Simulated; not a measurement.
Runs of the program on MoP. Symmetry: P4/mmm, No. 123, tetragonal system. The conventional cell has a = 3.519 Å, b = 3.519 Å, c = 2.541 Å, α = 90.00°, β = 90.00°, γ = 90.00°. Mo (site symmetry 4/mmm) has 4 P at 2.49 Å and 2 Mo at 2.54 Å as nearest neighbours. Around P (site symmetry 4/mmm) lie 4 Mo at 2.49 Å and 2 P at 2.54 Å. The cell was built by a generator and needn't be a form met in nature.

| task | level | potentials or basis | k mesh | cutoff (eV) | smearing | phonons | basis error allowed | mesh quality | gap on the mesh (eV) | pressure (GPa) |
| --- | --- | --- | --- | --- | --- | --- | --- | --- | --- | --- |
| phonons | PBE | all-electron LAPW, scalar-relativistic | 8 × 8 × 10 | 288 | fermi-dirac 0.05 eV | - | 0.002 eV/atom | not flagged | none | - |
| phonons | PBEsol | all-electron PAW datasets made for the crystal | 8 × 8 × 10 | 340 | fermi-dirac 0.05 eV | method dfpt | - | not flagged | none | - |
| single point | PBE | all-electron LAPW, scalar-relativistic | 5 × 5 × 6 | 271 | fermi-dirac 0.04 eV | - | 0.002 eV/atom | coarse | none | 0.1 |
| single point | PBE | all-electron LAPW, scalar-relativistic | 8 × 8 × 10 | 291 | fermi-dirac 0.05 eV | - | 0.001 eV/atom | not flagged | none | (a) |

Alike in all rows: no spin polarisation; cell as given.

Problem. Fill in the values left out.

Solution. (a) -0.1.

Caveats: some runs use coarse meshes; a metal's response needs a denser mesh (some runs); some modes are imaginary (some runs); the program warned that the printed levels may be off, so bands, gaps and densities of states are rough (some runs); the k mesh is thin for a metal, which can move the energy by tens of meV per atom (some runs).

A k mesh can miss the band edges, and the runs leave out spin-orbit coupling on Mo.

A gap of «none» marks a metal or a gap under the smearing width.

The runs don't all hold the same shells in valence.

Wall times: PBE single point (2 runs, 2 atoms), 6.4 to 18 s each; PBE phonon run, 2.8 min; PBEsol phonon run, 3.7 min. They ran on one thread of Arm Neoverse V1 or Arm Neoverse V2. Launch command: `dft run input.yaml --threads 1 --pin off --max-ram 3072MiB --backend cpu --events-out ev --progress --plain --runs-dir out`. Each time covers all that its run computed. The hosts were shared with other jobs. The program was a development build.
